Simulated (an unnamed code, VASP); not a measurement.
## Si2S: VASP beside the unnamed code

File INCAR:

```
SYSTEM = Si2S
  ALGO = Normal
  EDIFF = 1E-6
  EDIFFG = -0.04
  ENCUT = 600
  GGA = PE
  IBRION = 2
  ISIF = 3
  ISMEAR = 0
  LASPH = .True.
  LCHARG = .False.
  LREAL = .False.
  LWAVE = .False.
  NELM = 60
  NSW = 90
  PREC = Accurate
  SIGMA = 0.1
```

Contents of KPOINTS:

```
k-points
0
Gamma
  6 6 4
  0 0 0
```

The input POSCAR:

```
Si2S
1.0
    3.1506265000      0.0000000000      0.0000000000
    0.0000000000      3.1506265000      0.0000000000
    0.0000000000      0.0000000000      4.4556587300
Si S
2 1
Direct
    0.0000000000      0.0000000000      0.0000000000
    0.5000000000      0.5000000000      0.5000000000
    0.0000000000      0.0000000000      0.5000000000
```

Input for the unnamed code:

```yaml
crystal:
  lattice:
    - [3.1506265, 0.0, 0.0]
    - [0.0, 3.1506265, 0.0]
    - [0.0, 0.0, 4.45565873]
  atoms:
    - { symbol: Si, position: [0.0, 0.0, 0.0] }
    - { symbol: Si, position: [0.5, 0.5, 0.5] }
    - { symbol: S, position: [0.0, 0.0, 0.5] }
basis:
  ecutwfc: 420
kpoints:
  mp_grid: { grid: [6, 6, 4] }
hamiltonian:
  xc: pbe
scf:
  occupations: { method: gaussian, width: 0.1 }
  lower_state_search: "off"
output:
  forces: true
  stress: true
  eigenvalues: true
relax:
  adjacent_minimum: "off"
  f_tol: 0.04
  max_steps: 70
  cell: { stress_tol: 0.4 }
```

Change from the starting cell: ordered vacancies on the anion sites of rock salt (P4/mmm, No. 123).

Alike in both runs: task relaxation of cell and atoms; functional PBE; k mesh 6 × 6 × 4; occupations gaussian, width 0.1 eV; no spin polarisation.

|  | VASP | unnamed code |
| --- | --- | --- |
| version | VASP 6.6.1 | unnamed code |
| potentials or method | VASP PAW PBE potentials, release 64 (Si, S) | scalar-relativistic, plane waves, PAW |
| plane-wave cutoff (eV) | 600 | 420 |
| valence electrons in the cell | 14 | 14 |

```csv
,VASP,unnamed code,unnamed code less VASP
"gap on the k mesh at the Fermi level, each at its own relaxed structure (eV)",none,none,-
relaxed volume (Å³/atom),20.05,20.08,+0.028
relaxed cell length with the largest relative difference (Å),3.465,3.467,+0.0024
energy change over the relaxation (meV/atom),-306,-306,-0.2
```

A gap of «none» marks a metal or a gap that the smearing closes.

Caveats: the volume moved by over 15 %.

How long it took:

- unnamed code: 11 s of wall time on 1 thread of an Arm Neoverse V1, started by `dft run input.yaml --threads 1 --pin off --max-ram 2048MiB --backend cpu --events-out ev --progress --plain --runs-dir out`.

Each time is that of a single run on a shared host, so it is rough. The unnamed code's time covers its whole relaxation, of 9 steps. The unnamed code was a development build. These times show the scale of the cost.
